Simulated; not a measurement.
System: ZnO (zinc blende type), 2 atoms in the cell.

```yaml
crystal:
  lattice:
    - [0.00000, 2.31000, 2.31000]
    - [2.31000, 0.00000, 2.31000]
    - [2.31000, 2.31000, 0.00000]
  atoms:
    - { symbol: Zn, position: [0.00000, 0.00000, 0.00000] }
    - { symbol: O, position: [0.25000, 0.25000, 0.25000] }
```
Lattice in Å, positions in fractions of it.

Code and potentials: all-electron PAW datasets made for this crystal, 440 eV. Settings: k-mesh 6×6×6 Γ-centred; Fermi–Dirac smearing of 0.02 eV; no spin polarisation. For HSE06: exchange singularity: regularized.

Plain PBE gives:

| Quantity | Value |
| --- | --- |
| Pressure | -0.25 GPa |
| Gap on the mesh | 0.65 eV |

Task: What changes under HSE06 (490 eV)?

Result: The pressure drops by 4.21 GPa to -4.46 GPa; the gap goes up by 1.67 eV to 2.32 eV.

Task: What changes under r²SCAN?

Result: The pressure drops by 5.75 GPa to -6.00 GPa; the gap goes up by 0.43 eV to 1.08 eV.

The stress includes the program's correction for the finite plane-wave basis.

This cubic structure is a model: it isn't the usual form of the substance at ambient conditions, and such phases are metastable or hypothetical. The k-mesh is modest, so these values aren't fully converged in k. Semilocal functionals give gaps that mostly lie well below measured ones.
